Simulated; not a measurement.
# SrCu2As2 (I4/mmm): magnetic orders compared, part 2 of 2

Which of a few magnetic orders of SrCu2As2 (I4/mmm) is lowest at one geometry?

DFT LDA, scalar-relativistic, plane waves, PAW. The steps go on from the part before.

### 8 Antiferromagnetic, propagation vector (1/2, 1/2, 0)

input.yaml

```yaml
crystal:
  lattice:
    - [-2.0391646558, 2.0391646558, -5.3516804446]
    - [-2.0391646558, 2.0391646558, 5.3516804446]
    - [4.0783293115, 4.0783293115, 0.0]
  atoms:
    - { symbol: Sr, position: [0.0, 0.0, 0.0] }
    - { symbol: Cu, position: [0.0, 0.5, 0.25], spin: 1.0 }
    - { symbol: Cu, position: [-0.5, 0.0, 0.25], spin: -1.0 }
    - { symbol: As, position: [-0.3707743296, 0.3707743296, 0.0] }
    - { symbol: As, position: [-0.6292256704, 0.6292256704, 0.0] }
    - { symbol: Sr, position: [0.5, 0.5, 0.5] }
    - { symbol: Cu, position: [0.5, 1.0, 0.75], spin: -1.0 }
    - { symbol: Cu, position: [0.0, 0.5, 0.75], spin: 1.0 }
    - { symbol: As, position: [0.1292256704, 0.8707743296, 0.5] }
    - { symbol: As, position: [-0.1292256704, 1.1292256704, 0.5] }
basis:
  ecutwfc: 420
  ecutrho_ratio: 4
kpoints:
  mp_grid: { grid: [6, 6, 6] }
hamiltonian:
  xc: lda
scf:
  occupations: { method: gaussian, width: 0.05 }
  lower_state_search: "off"
output:
  forces: true
  stress: true
  eigenvalues: true
  populations: true
magnetization:
  spin_polarized: true
```

Command:

```
$ dft run input.yaml --threads 4 --pin off --max-ram 10240MiB --backend cpu --events-out ev --progress --plain --runs-dir out
```

What it wrote, shortened:

```text
Warning: RAYON_NUM_THREADS=4 ignored (pool sized by the plan → 4); use --threads N
[...]
Pseudopotentials: kind: paw
Pseudopotential: Sr, paw, valence charge 10, recommended cutoff 420 eV (normal), Sr.paw
Pseudopotential: Cu, paw, valence charge 19, recommended cutoff 420 eV (normal), Cu.paw
Pseudopotential: As, paw, valence charge 15, recommended cutoff 420 eV (normal), As.paw
Functional definition: SPW92
[...]
Crystal: 10 atoms, lattice volume = 178.027 Å³
Basis set: ecut = 420 eV, 3463 PW (Γ)
Bands: 96, of which v1, the nominal top of the filled ones, is band 78 counted from 1 (77 counted from 0)
Symmetry: 8 space group operations
Space group: Cccm (ITA 66), of the structure as read, at distance tolerance 5.6e-5 Å
Magnetic group: BNS 66.500 (UNI 598), of the structure as read, at distance tolerance 5.6e-5 Å
k-points: 52 of 216
[...]
Starting moments: Σ|m| = 4 μB on 4 of 10 sites
Starting magnetic order: antiferromagnet; a translation exchanges its spin sublattices: spin-degenerate at every k-point
[...]
WARN: the starting moments were not kept: the SCF closed with an absolute magnetisation of 2.5e-6 μB, where they sum to 4 μB in size (4 sites). That is at most 0.1 of that sum. Measured as dr2_m measures the in/out step, that magnetisation stands 2.0e-12 eV from none, at or under the [...]
  atom   1  Sr     0.00000000     0.00000000     0.00000000
  atom   2  Cu     0.00000000    -0.00000000     0.00000000
  atom   3  Cu     0.00000000     0.00000000     0.00000000
  atom   4  As    -0.00000090     0.00000090    -0.00533410
  atom   5  As     0.00000090    -0.00000090     0.00533410
  atom   6  Sr     0.00000000    -0.00000000     0.00000000
  atom   7  Cu     0.00000000    -0.00000000     0.00000000
  atom   8  Cu     0.00000000     0.00000000     0.00000000
[...]
--- Stress (GPa, compression-positive) ---
       -0.022347       0.021525      -0.000000
        0.021525      -0.022347      -0.000000
        0.000000       0.000000       0.013416
  P = ⅓ Tr σ = -0.0104 GPa (-0.104 kbar)
--- Band table (eV; the first three rows and the last of 104) ---
[...]
--- Löwdin populations: 10 sites ---
  site symbol       q [e]    m [muB]
     0     Sr      8.3823     0.0000
     1     Cu     18.4367     0.0000
     2     Cu     18.4367    -0.0000
     3     As     16.0004     0.0000
     4     As     16.0004     0.0000
     5     Sr      8.3823     0.0000
     6     Cu     18.4367    -0.0000
     7     Cu     18.4367     0.0000
     8     As     16.0004     0.0000
     9     As     16.0004     0.0000
  spilling = 0.009534 (of n_electrons = 156.000000)
```

Run time: 71 s. Hardware: 4 threads of Arm Neoverse V1, shared host; peak memory 1.5 GiB.

This gives: volume 17.803 Å³/atom, pressure -0.01 GPa, no gap, no moment left.

In this order, neighbours among magnetic atoms: 2 of 4 parallel, 0 of 4 parallel (shell by shell, nearest first).

### 9 No spin polarisation

input.yaml

```yaml
crystal:
  lattice:
    - [-2.0391646558, 2.0391646558, 5.3516804446]
    - [2.0391646558, -2.0391646558, 5.3516804446]
    - [2.0391646558, 2.0391646558, -5.3516804446]
  atoms:
    - { symbol: Sr, position: [0.0, 0.0, 0.0] }
    - { symbol: Cu, position: [0.75, 0.25, 0.5] }
    - { symbol: Cu, position: [0.25, 0.75, 0.5] }
    - { symbol: As, position: [0.3707743296, 0.3707743296, 0.0] }
    - { symbol: As, position: [0.6292256704, 0.6292256704, 0.0] }
basis:
  ecutwfc: 420
  ecutrho_ratio: 4
kpoints:
  mp_grid: { grid: [14, 14, 14] }
hamiltonian:
  xc: lda
scf:
  occupations: { method: gaussian, width: 0.05 }
output:
  forces: true
  stress: true
  eigenvalues: true
```

Command:

```
$ dft run input.yaml --threads 4 --pin off --max-ram 10240MiB --backend cpu --events-out ev --progress --plain --runs-dir out
```

What it wrote, shortened:

```text
Warning: RAYON_NUM_THREADS=4 ignored (pool sized by the plan → 4); use --threads N
[...]
[... 5 set-up lines as earlier in the session ...]
[...]
Crystal: 5 atoms, lattice volume = 89.013 Å³
Basis set: ecut = 420 eV, 1717 PW (Γ), FFT grids on a1+a3, a2+a3, a3
Bands: 47, of which v1, the nominal top of the filled ones, is band 39 counted from 1 (38 counted from 0)
[... 1 set-up line as earlier in the session ...]
Space group: I4/mmm (ITA 139), of the structure as read, at distance tolerance 4.5e-5 Å
k-points: 244 of 2744
[...]
SCF iter   1: F=—  HF=-26105.882810 eV  |F-HF|=—  |Δ(HF+E_count)|=         —  Δρ=1.14e-2  dr2=6.02e-2  ethr=1.77e-3  ⟨swp⟩=7.0  Hψ=47600  notcnv=0  defer=136
[...]
SCF iter   9: F=-26105.869679 eV  HF=-26105.869679 eV  |F-HF|=8.52e-9  |Δ(HF+E_count)|=   7.80e-9  Δρ=2.96e-6  dr2=1.46e-8  ethr=1.21e-10  ⟨swp⟩=4.5  Hψ=38027  notcnv=0
[...]
SCF converged after 9 iterations
Free energy (F): -26105.869679 eV
[...]
E sigma→0 (E₀):  -26105.868377 eV
Entropy (-TS):   -0.002604 eV (-0.521 meV/atom)
Fermi energy:    13.012663 eV
[...]
--- Forces (eV/Å), atoms counted from 1 ---
  atom   1  Sr    -0.00000000     0.00000000    -0.00000000
  atom   2  Cu     0.00000000    -0.00000000     0.00000000
  atom   3  Cu     0.00000000     0.00000000     0.00000000
  atom   4  As    -0.00000000     0.00000000     0.00219350
  atom   5  As     0.00000000     0.00000000    -0.00219350
[...]
--- Stress (GPa, compression-positive) ---
       -0.032350      -0.000000       0.000000
       -0.000000      -0.032350       0.000000
        0.000000       0.000000      -0.008856
  P = ⅓ Tr σ = -0.0245 GPa (-0.245 kbar)
--- Band table (eV; the first three rows and the last of 244) ---
[...]
```

Run time: 21 s. Hardware: 4 threads of Arm Neoverse V1, shared host; peak memory 0.92 GiB.

Read off: volume 17.803 Å³/atom, pressure -0.02 GPa, a metal on this mesh.

### 10 Comparison

Orders of one name are numbered as they were run above.

| order | above the lowest (meV/atom) | largest moment (μB) | pressure (GPa) | gap on the mesh (eV) | order kept |
| --- | --- | --- | --- | --- | --- |
| ferromagnetic | 0.0 | 0.00 | 0.0 | 0.00 | no |
| antiferromagnetic, in the cell as typed | 0.0 | 0.00 | 0.0 | 0.00 | no |
| antiferromagnetic, propagation vector (1, 1, 1) (1) | 0.0 | 0.00 | 0.0 | 0.00 | no |
| antiferromagnetic, propagation vector (1, 1, 1) (2) | 0.0 | 0.00 | 0.0 | 0.00 | no |
| antiferromagnetic, propagation vector (1/2, 1/2, 0) (1) | 0.0 | 0.00 | 0.0 | 0.00 | no |
| antiferromagnetic, propagation vector (1/2, 1/2, 0) (2) | 0.0 | 0.00 | 0.0 | 0.00 | no |
| no spin polarisation | 0.0 | 0.00 | 0.0 | 0.00 | yes |

The first row is the run of the earlier session that started with parallel moments (-5221.1737 eV/atom). A larger cell is measured against the parallel state in that same cell where that was run, so that mesh errors cancel.

The work goes on in this order: no spin polarisation, the lowest.

### 11 Seeking zero pressure in the chosen order

input.yaml, as its differences from that of step 9:

```diff
@@ -24 +24,5 @@
   eigenvalues: true
+relax:
+  f_tol: 0.01
+  max_steps: 30
+  cell: { stress_tol: 0.05 }
```

Command:

```
$ dft run input.yaml --threads 4 --pin off --max-ram 10240MiB --backend cpu --events-out ev --progress --plain --runs-dir out
```

What it wrote, shortened:

```text
Warning: RAYON_NUM_THREADS=4 ignored (pool sized by the plan → 4); use --threads N
[...]
[... 5 set-up lines as earlier in the session ...]
[...]
Crystal: 5 atoms, lattice volume = 89.013 Å³
Basis set: ecut = 420 eV, 1717 PW (Γ), FFT grids on a1+a3, a2+a3, a3
Bands: 47, of which v1, the nominal top of the filled ones, is band 39 counted from 1 (38 counted from 0)
[... 2 set-up lines as earlier in the session ...]
k-points: 244 of 2744
[...]
--- Stress (GPa, compression-positive) ---
       -0.032522       0.000000       0.000000
        0.000000      -0.032522      -0.000000
       -0.000000      -0.000000      -0.008864
  P = ⅓ Tr σ = -0.0246 GPa (-0.246 kbar)
--- Band table (eV; the first three rows and the last of 244) ---
[...]
--- Relaxed structure (1 steps of the walk, 1 accepted, 1 SCFs on fresh bases) ---
  F+E_penalty+E_count = -26105.86967908 eV   max|allowed force component| = 2.188e-3 eV/Å   (the final SCF, on the basis selected at the relaxed cell)
  cell:  # Å, volume = 89.0133 Å³
    - [-2.0391646558, 2.0391646558, 5.3516804446]
    - [2.0391646558, -2.0391646558, 5.3516804446]
    - [2.0391646558, 2.0391646558, -5.3516804446]
  atoms:
    - { symbol: Sr, position: [0.0, 0.0, 0.0] }
    - { symbol: Cu, position: [0.7499999999999998, 0.25, 0.4999999999999999] }
    - { symbol: Cu, position: [0.25, 0.7499999999999998, 0.4999999999999999] }
    - { symbol: As, position: [0.37077432959999995, 0.37077432959999995, 0.0] }
    - { symbol: As, position: [0.6292256703999999, 0.6292256703999999, 0.0] }
```

It took 47 s on 4 threads of Arm Neoverse V1, shared host; peak memory 0.96 GiB.

How the relaxation went:

| step | energy from step 1 (meV/atom) | largest force component (eV/Å) | pressure (GPa) | volume (Å³/atom) |
| --- | --- | --- | --- | --- |
| 1 | 0.0 | 0.002 | -0.02 | 17.803 |
| 2 | 0.0 | 0.002 | -0.02 | 17.803 |

Step 1 is the start. Step 2 repeats the geometry before it on a plane-wave basis chosen anew for the final cell, which leaves the energy as it was.

In short: volume 17.803 Å³/atom, pressure -0.02 GPa, no gap.

### 12 Results

The summary covers parts 1 to 2.

```
                  quantity                       value
              orders tried                           7
                    lowest        no spin polarisation
      largest moment there                     0.00 μB
volume in the chosen order  17.80 Å³/atom at -0.02 GPa
```

Of the orders that kept their pattern, the lowest is: no spin polarisation. Where the order wasn't kept, moments died or turned during the run, so that row belongs to another state than the one started. Only these orders were tried, at zero temperature; the one found in experiment may not be among them. A run loses the moments it was seeded with; other starts can end magnetic.
